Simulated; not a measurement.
input.yaml

```yaml
crystal:
  lattice:
    - [2.5529059567, 0.0, 0.0]
    - [0.0, 2.5529059567, 0.0]
    - [0.0, 0.0, 2.5529059567]
  atoms:
    - { symbol: Ga, position: [0.0, 0.0, 0.0] }
hamiltonian:
  xc: lda
  pseudopotentials:
    kind: paw
    paw:
      Ga: "pseudopotentials/Ga.paw"
basis:
  ecutwfc: 420
  fft_grid_basis: typed
kpoints:
  mp_grid: { grid: [13, 13, 13], shift: [0, 0, 0] }
magnetization:
  spin_polarized: false
scf:
  occupations: { method: fermi_dirac, width: 0.1 }
  lower_state_search: "off"
output:
  stress: true
  write_density: true
  write_potential: true
  elf: true
  volumetric_format: npy
```

Terminal output

```
Warning: the record states the generating functional pbe (its physics header spells it `PBE`), which answers neither for hamiltonian.xc's functional nor for the lda family's — results may be inconsistent (PPs are generated against a specific XC)
Engine: dft, aarch64-unknown-linux-gnu
Pseudopotentials: kind: paw
Pseudopotential: Ga, paw, valence charge 13, recommended cutoff 420 eV (normal) 
Functional definition: SPW92
  exchange = slater_x
  correlation = pw_c
Crystal: 1 atoms, lattice volume = 16.638 Å³
Basis set: ecut = 420 eV, 341 PW (Γ)
Bands: 11, of which v1, the nominal top of the filled ones, is band 7 counted from 1 (6 counted from 0)
Symmetry: 48 space group operations
Space group: Pm-3m (ITA 221), of the structure as read, at distance tolerance 2.6e-5 Å
k-points: 84 of 2197
Non-local potential: Ga, projectors of the file, l = 0: 2, l = 1: 2, l = 2: 3, l = 3: 1
PAW form: soft (Blöchl's): semilocal exchange-correlation on the pseudo side does not see the compensation charge
PAW frozen core: Ga, regenerated for the run's functional, and the local potential with it (the file was generated under x = pbe(κ = 0.804, μ = 0.2195149727645171), c = pbe(β = 0.06672455060314922))
PAW one-centre angular grid: Ga, 590 points (default); XC on 64 Gauss nodes
Initial density: superposition of atomic densities (neutral atoms: chi_scale 0, normalization atom), corrected by the library's trained network
Initial wavefunctions: pseudopotential atomic-orbital guess
Functional: x = slater, c = lda
SCF iter   1: F=—  HF=-3706.867427 eV  |F-HF|=—  |Δ(HF+E_count)|=         —  Δρ=5.61e-3  dr2=2.13e-3  ethr=1.77e-3  ⟨swp⟩=5.0  Hψ=5534  notcnv=0
SCF iter   2: F=—  HF=-3706.866578 eV  |F-HF|=—  |Δ(HF+E_count)|=   8.48e-4  Δρ=3.18e-3  dr2=8.64e-4  ethr=1.64e-5  ⟨swp⟩=2.0  Hψ=2028  notcnv=0
SCF iter   3: F=—  HF=-3706.866337 eV  |F-HF|=—  |Δ(HF+E_count)|=   2.41e-4  Δρ=6.22e-4  dr2=2.56e-5  ethr=6.64e-6  ⟨swp⟩=1.6  Hψ=984  notcnv=0
SCF iter   4: F=—  HF=-3706.866321 eV  |F-HF|=—  |Δ(HF+E_count)|=   1.69e-5  Δρ=3.09e-4  dr2=6.99e-6  ethr=1.97e-7  ⟨swp⟩=2.0  Hψ=1447  notcnv=0
SCF iter   5: F=—  HF=-3706.866316 eV  |F-HF|=—  |Δ(HF+E_count)|=   4.57e-6  Δρ=7.69e-5  dr2=3.86e-7  ethr=5.38e-8  ⟨swp⟩=2.0  Hψ=1324  notcnv=0
SCF iter   6: F=-3706.866316 eV  HF=-3706.866316 eV  |F-HF|=2.21e-10  |Δ(HF+E_count)|=   1.52e-7  Δρ=4.45e-6  dr2=1.30e-9  ethr=7.69e-10  ⟨swp⟩=8.5  Hψ=5968  notcnv=0
SCF 1 converged in 6 iterations: F = -3706.866316 eV  dr2 = 1.30e-9
SCF converged after 6 iterations
Free energy (F): -3706.866316 eV
Harris-Foulkes:  -3706.866316 eV  (|F-HF|=2.21e-10)
Internal energy: -3706.851501 eV  (E = F + TS)
E sigma→0 (E₀):  -3706.858909 eV
Entropy (-TS):   -0.014814 eV (-14.814 meV/atom)
Fermi energy:    10.810008 eV
--- Per-component energies (eV) ---
  E_band       = -23.111440
  E_kinetic    = 117.305099
  E_local      = -1739.532449  (includes V_loc(G=0)·N_el)
  E_nonlocal   = 423.774510
  E_hartree    = 821.513485
  E_xc         = -70.344968
  E_vxc        = -60.408248  (∫ρ·V_xc dr)
  E_paw        = -1908.978378  (= ΣΔE_a)
  E_vpaw       = -407.275484  (= ΣTr[D̂ρ^β])
  E_aug_tail   = -0.000104  (compensation charges beyond the density's cutoff)
  E_ewald      = -1352.317177
  E_core_change = 1.728480  (= ΣΔE_core)
  E_smearing   = -0.014814  (= −TS)
  E_closure    = 0.000000  (closes the sum)
  Σ components = -3706.866316   (vs F -3706.866316, Δ=0.00e0)
--- Stress (GPa, compression-positive) ---
        6.549323       0.000000       0.000000
        0.000000       6.549323       0.000000
        0.000000       0.000000       6.549323
  P = ⅓ Tr σ = 6.5493 GPa (65.493 kbar)
--- Band table (eV; the first three rows and the last of 84) ---
  k-point 0: bands = ["-4.6525", "-4.6525", "-3.8557", "-3.8557", "-3.8557", "-1.0980", "21.0441", "21.0441", "21.0441", "23.9686", "23.9686"]
  k-point 1: bands = ["-4.6487", "-4.6234", "-3.8686", "-3.8686", "-3.8546", "-0.9601", "19.0347", "21.1930", "21.1930", "24.0784", "25.4395"]
  k-point 2: bands = ["-4.6382", "-4.5453", "-3.9043", "-3.9043", "-3.8516", "-0.5416", "16.1207", "21.6326", "21.6326", "24.4088", "26.4500"]
  k-point 83: bands = ["-4.3921", "-4.3885", "-4.3885", "-3.6597", "-3.6597", "12.8300", "13.8132", "13.8132", "17.3914", "19.4562", "19.9408"]
```

The run behind this needed 0.74 s of wall time on 2 threads (processor not recorded). The program was a development build.
